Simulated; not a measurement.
## TlAgI2: settings compared

Input:

```yaml
crystal:
  lattice:
    - [-4.30026025, 4.30276409, 3.95740431]
    - [4.32340818, -4.30752687, 3.98779356]
    - [4.32455484, 4.33182146, -3.96258912]
  atoms:
    - { symbol: I, position: [0.703236, 0.192312, 0.876432] }
    - { symbol: I, position: [0.199277, 0.316743, 0.492656] }
    - { symbol: I, position: [0.334972, 0.821551, 0.141397] }
    - { symbol: I, position: [0.840502, 0.645515, 0.503077] }
    - { symbol: Tl, position: [0.258212, 0.276502, 0.02169] }
    - { symbol: Tl, position: [0.786192, 0.760274, 0.008692] }
    - { symbol: Ag, position: [0.264955, 0.73947, 0.497587] }
    - { symbol: Ag, position: [0.743711, 0.228305, 0.505997] }
kpoints:
  mp_grid: { grid: [3, 3, 3], shift: [0.0, 0.0, 0.5] }
magnetization:
  spin_polarized: false
scf:
  occupations: { method: fermi_dirac }
hamiltonian:
  pseudopotentials: { kind: paw }
  xc: r2scan
basis:
  ecutwfc: 500
output:
  forces: true
  stress: true
  eigenvalues: true
```

The command:

```bash
dft run input.yaml --threads 1 --pin off --max-ram 2560MiB --backend cpu --events-out ev --progress --plain --runs-dir out
```

Origin of the cell: a known structure type with other elements, at an estimated volume, so it need not be a known compound.

The smearing width isn't typed, so it takes its default of 0.1 eV.

Output of this run (shortened):

```
Pseudopotentials: kind: paw
Pseudopotential: I, paw, valence charge 17, recommended cutoff 500 eV (meta_gga), I.paw
Pseudopotential: Tl, paw, valence charge 13, recommended cutoff 500 eV (meta_gga), Tl.paw
Pseudopotential: Ag, paw, valence charge 19, recommended cutoff 500 eV (meta_gga), Ag.paw
Functional definition: r2SCAN
  exchange = r2scan_x(k0 = k0, k1 = k1, a1 = a1)
  correlation = r2scan_c
Crystal: 8 atoms, lattice volume = 296.635 Å³
Basis set: ecut = 500 eV, 7529 PW (Γ), exchange–correlation on 216×216×216 points (64 copies of the dense FFT grid, shifted against one another)
Bands: 80, of which v1, the nominal top of the filled ones, is band 66 counted from 1 (65 counted from 0)
Symmetry: 1 space group operations
[… 11 lines left out …]
Initial density: superposition of atomic densities (neutral atoms: chi_scale 0, normalization atom), corrected by the library's trained network
Functional: x = r2scan, c = r2scan; τ floored in thin density (d = 2e-4 eV/Å³)
SCF iter   1: F=—  HF=-68241.261993 eV  Δρ=5.83e-3  dr2=8.42e-2  dr2_τ=1.35e-2  defer=11
SCF iter   2: F=—  HF=-68241.245242 eV  Δρ=2.45e-3  dr2=1.17e-2  dr2_τ=2.08e-3  defer=13
SCF iter   3: F=—  HF=-68241.245675 eV  Δρ=8.14e-4  dr2=2.01e-3  dr2_τ=7.04e-5  defer=1
SCF iter   4: F=—  HF=-68241.246015 eV  Δρ=2.45e-4  dr2=1.89e-4  dr2_τ=1.90e-5  defer=1
SCF iter   5: F=—  HF=-68241.246095 eV  Δρ=6.65e-5  dr2=9.98e-6  dr2_τ=5.45e-7  defer=1
SCF iter   6: F=—  HF=-68241.246029 eV  Δρ=1.21e-5  dr2=5.65e-7  dr2_τ=3.37e-8  defer=1
SCF iter   7: F=-68241.246030 eV  HF=-68241.246030 eV  Δρ=5.02e-6  dr2=7.65e-8  dr2_τ=4.05e-9
SCF 1 converged in 7 iterations: F = -68241.246030 eV  dr2 = 7.65e-8
SCF converged after 7 iterations
Free energy (F): -68241.246030 eV
Harris-Foulkes:  -68241.246030 eV  (|F-HF|=7.25e-9)
Internal energy: -68241.246012 eV  (E = F + TS)
E sigma→0 (E₀):  -68241.246021 eV
Entropy (-TS):   -0.000018 eV (-0.002 meV/atom)
Fermi energy:    6.677965 eV
--- Per-component energies (eV) ---
  E_band       = -2505.654331
  E_kinetic    = 2471.552468
  E_local      = -17380.868068  (includes V_loc(G=0)·N_el)
  E_nonlocal   = 443.052237
  E_hartree    = 8191.367321
  E_xc         = -1272.865735
  E_vxc        = -1390.415023  (∫ρ·V_xc dr)
  E_paw        = -47584.839745  (= ΣΔE_a)
  E_vpaw       = -3126.313022  (= ΣTr[D̂ρ^β])
  E_aug_tail   = 0.000031  (compensation charges beyond the density's cutoff)
  E_vtau       = 94.592802  (kinetic-family band-sum trace: ∫τ·v_τ [+ j·A + Jᵃ·Aᵃ] dr)
  E_ewald      = -13109.997634
  E_core_change = 1.353112  (= ΣΔE_core)
  E_smearing   = -0.000018  (= −TS)
  Σ components = -68241.246030   (vs F -68241.246030, Δ=0.00e0)
--- Forces (eV/Å), atoms counted from 1 ---
  atom   1  I     -0.303788    -0.159104    -0.143842
[… 2 lines left out …]
  atom   4  I      0.172340    -0.131948     0.174310
  atom   5  Tl    -0.032049     0.015455     0.053850
  atom   6  Tl    -0.027336    -0.018045    -0.069907
  atom   7  Ag     0.010331     0.019772     0.138886
  atom   8  Ag    -0.039638     0.084688     0.068316
  max |Σ_I F_I| component: 3.69e-5 eV/Å
--- Stress (GPa, compression-positive) ---
       -1.226554      -0.193104       0.060400
       -0.193103      -1.174701      -0.071817
        0.060400      -0.071816      -1.382080
  P = ⅓ Tr σ = -1.2611 GPa (-12.611 kbar)
```

The same input was run again with these changes:

1. `basis.ecutrho_ratio` default → 4; `hamiltonian.hubbard` default → { sites: [{ species: Ag, l: d, u_eff: 3.0 }], double_counting: fll }; `basis.ecutwfc` 500 → "58.8 Ry"
2. `basis.ecutrho_ratio` default → 6
3. `scf.convergence.dr2_threshold` default → 0.0001; `basis.ecutwfc` 500 → "400 eV"
4. `scf.n_extra_bands` default → 0; `scf.occupations` { method: fermi_dirac } → { method: fermi_dirac, width: 0.3 }; `scf.max_iter` default → 100

```tsv
run	end	SCF iterations	P (GPa)	max force component (eV/Å)	moment (μB)	ΔE(σ→0) (meV/atom)
base	converged	7	-1.26	0.304	–	0
1	converged	9	-1.10	0.269	–	–
2	converged	7	-1.26	0.304	–	0.00
3	converged	6	-1.26	0.304	–	3.08
4	input refused	0	–	–	–	–
```

Energies are compared only where functional, datasets, charge and starting cell are the same.

Not properties of the system: run 3 (too coarse or loose: `scf.convergence.dr2_threshold` = 0.0001).

Caveats of the base run: no spin-orbit coupling, though heavy elements are present.

Run 3: the SCF threshold is loose for forces; the cutoff lies below the datasets' advice.

Time of the base run: 74 s of wall time on 1 CPU thread(s) of a shared host, from the program's own first density.
